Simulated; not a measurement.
# Phonon dispersion of GeCl2

The calculation used an electronic-structure code, DFT PBE+D3(BJ), scalar-relativistic, plane waves, PAW. Cutoff 420 eV, 6×4×4 k-points (Γ-centred), fixed occupations. No spin polarisation. Phonons by linear response, acoustic sum rule imposed.

The cell, relaxed at this level:
```xyz
6
Lattice="4.3474 0.0014 -0.0014 2.1271 5.7446 0.0059 1.3782 0.8655 6.4344" Properties=species:S:1:pos:R:3 pbc="T T T"
Ge    4.8119    3.1288    1.7198
Ge    3.0408    3.4827    4.7191
Cl    6.3465    4.8103    2.2469
Cl    5.8164    4.9799    5.8374
Cl    2.0363    1.6316    0.6015
Cl    1.5062    1.8012    4.1921
```

The cell was found from a structure generator's guess, not taken from experiment. The q mesh is coarse, so values between its points are rough.

Force constants from linear response on a 2×1×1 q mesh.

Task: Is the structure dynamically stable on this mesh?

Result: Yes, on this mesh: no mode is imaginary. Between the mesh points the interpolation dips to 61i cm⁻¹.

Task: Give the frequencies (cm⁻¹; i marks imaginary ones) at the irreducible q points, in fractions of the reciprocal vectors, the Γ row without the LO field.

Result:
```csv
q,star,frequencies
0.000 0.000 0.000,1,0 0 0 42 61 75 94 101 109 137 141 147 163 180 232 254 271 280
-0.500 0.000 0.000,1,31 33 49 59 63 71 92 98 99 124 141 148 161 181 233 241 281 307
```

Time and hardware: the PBE+D3(BJ) phonon run behind this took 4 min on 4 threads of Arm Neoverse V1, with a peak memory of 1.7 GiB. The command was `dft run input.yaml --threads 4 --pin off --max-ram 8192MiB --backend cpu --events-out ev --progress --plain --runs-dir out`. The host was shared, so the time is rough. The program was a development build.
